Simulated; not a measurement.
Computed with an electronic-structure code, DFT PBE, scalar-relativistic, plane waves, PAW. Settings: cutoff 420 eV, Γ-centred meshes spaced at most about 0.3 Å⁻¹, and about 0.25 Å⁻¹ or finer for metals (2π included), Gaussian smearing. No spin polarisation.

Temperature and zero-point effects are left out.

Compare these two cells of Hg3GeO, each relaxed at this level.

A.

```cif
data_structure
_symmetry_space_group_name_H-M 'Immm'
_symmetry_Int_Tables_number 71
_cell_length_a 3.8103
_cell_length_b 5.6452
_cell_length_c 11.1598
_cell_angle_alpha 90.000
_cell_angle_beta 90.000
_cell_angle_gamma 90.000
_cell_volume 240.04
loop_
_atom_site_label
_atom_site_type_symbol
_atom_site_symmetry_multiplicity
_atom_site_Wyckoff_symbol
_atom_site_fract_x
_atom_site_fract_y
_atom_site_fract_z
_atom_site_occupancy
Ge1 Ge 2 c 0.50000 0.50000 0.00000 1
Hg1 Hg 2 b 0.50000 0.00000 0.00000 1
Hg2 Hg 4 i 0.50000 0.50000 0.73338 1
O1 O 2 d 0.00000 0.50000 0.00000 1
```

B.

```cif
data_structure
_symmetry_space_group_name_H-M 'P6/mmm'
_symmetry_Int_Tables_number 191
_cell_length_a 6.2347
_cell_length_b 6.2347
_cell_length_c 3.7601
_cell_angle_alpha 90.000
_cell_angle_beta 90.000
_cell_angle_gamma 120.000
_cell_volume 126.58
loop_
_atom_site_label
_atom_site_type_symbol
_atom_site_symmetry_multiplicity
_atom_site_Wyckoff_symbol
_atom_site_fract_x
_atom_site_fract_y
_atom_site_fract_z
_atom_site_occupancy
Ge1 Ge 1 b 0.00000 0.00000 0.50000 1
Hg1 Hg 3 g 0.50000 0.00000 0.50000 1
O1 O 1 a 0.00000 0.00000 0.00000 1
```

Question: Which form is favoured at zero pressure, and by what margin per atom?

Answer: A is lower, by 18 meV/atom. A has space group Immm (No. 71), 24.0 Å³/atom and no gap on its mesh; B has space group P6/mmm (No. 191), 25.3 Å³/atom and no gap. The denser one is the lower, and pressure would at first widen the difference. In A, Ge is surrounded by 2 O at 1.91 Å and 4 Hg at 2.82–2.98 Å; around Hg on a site of symmetry mmm lie 2 Ge at 2.82 Å and 4 Hg at 3.23 Å; around O lie 2 Ge at 1.91 Å; 1 more site not described. In B, Ge is surrounded by 2 O at 1.88 Å and 6 Hg at 3.12 Å; Hg has 2 Ge at 3.12 Å, 4 Hg at 3.12 Å, 4 O at 3.64 Å and 2 Hg at 3.76 Å; around O lie 2 Ge at 1.88 Å and 12 Hg at 3.64 Å. Both come from invented guesses. The lowest form computed isn't among them: it has space group P4/mmm (No. 123), 21.7 Å³/atom and lies 57 meV/atom below the best shown.

For metals, differences of a few meV/atom aren't resolved. These runs have no spin–orbit coupling, which can matter for Hg. Cells relaxed within their symmetry can be saddle points. Some candidate types were left out of the draw beforehand, so a known form may be missing.
